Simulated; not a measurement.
## Band transport in Ga$_{2}$SbP

The calculation used DFT PBE, scalar-relativistic, plane waves, PAW. Cutoff 420 eV, 12×12×12 k-points (Γ-centred), Fermi-Dirac smearing of 0.15 eV. No spin polarisation.

Relaxed structure:
```
Ga Sb P
1.0
     2.07321    1.19697    6.80108
    -2.07321    1.19697    6.80108
     0.00000   -2.39394    6.80108
Ga Sb P
2 1 1
Cartesian
  0.0000 0.0000 0.1492
  0.0000 0.0000 10.0359
  0.0000 0.0000 17.8647
  0.0000 0.0000 7.6559
```

The cell was built by swapping an element in a database structure (itself possibly hypothetical) and relaxing; it need not be the stable form of this composition. In a metal these results depend on the k mesh and the smearing. Spin–orbit coupling is left out, which matters for heavy elements. A semilocal functional can close a gap that the real compound has.

Constant relaxation time and rigid bands. The levels are interpolated over the whole zone and filled by a Fermi function at the stated temperature, with the chemical potential set by the electron count. Seebeck coefficients of a few μV/K are small differences and uncertain even in sign.

Question: Give the Drude plasma energies, the density of states at the chemical potential and σ/τ at 300 K.

Answer:
| Property | Result |
| --- | --- |
| Plasma energy xx, yy, zz | 0.86, 0.86, 0.38 eV |
| Density of states (thermally broadened) | 0.20 states/eV/cell |
| Conductivity over τ, xx, yy, zz | 0.2, 0.2, 0.0 ×10²⁰ (Ω·m·s)⁻¹ |

Question: And the Seebeck coefficient (μV/K)?

Answer:
| T (K) | Sxx | Syy | Szz |
| --- | --- | --- | --- |
| 300 | -17.3 | -17.3 | 20.4 |
| 600 | -12.9 | -12.9 | 38.1 |
| 900 | -9.3 | -9.3 | 21.2 |

Cost: 1 run of about 15 core-minutes, on Oxide Virtual Turin-like Processor (Zen 5) (shared hosts).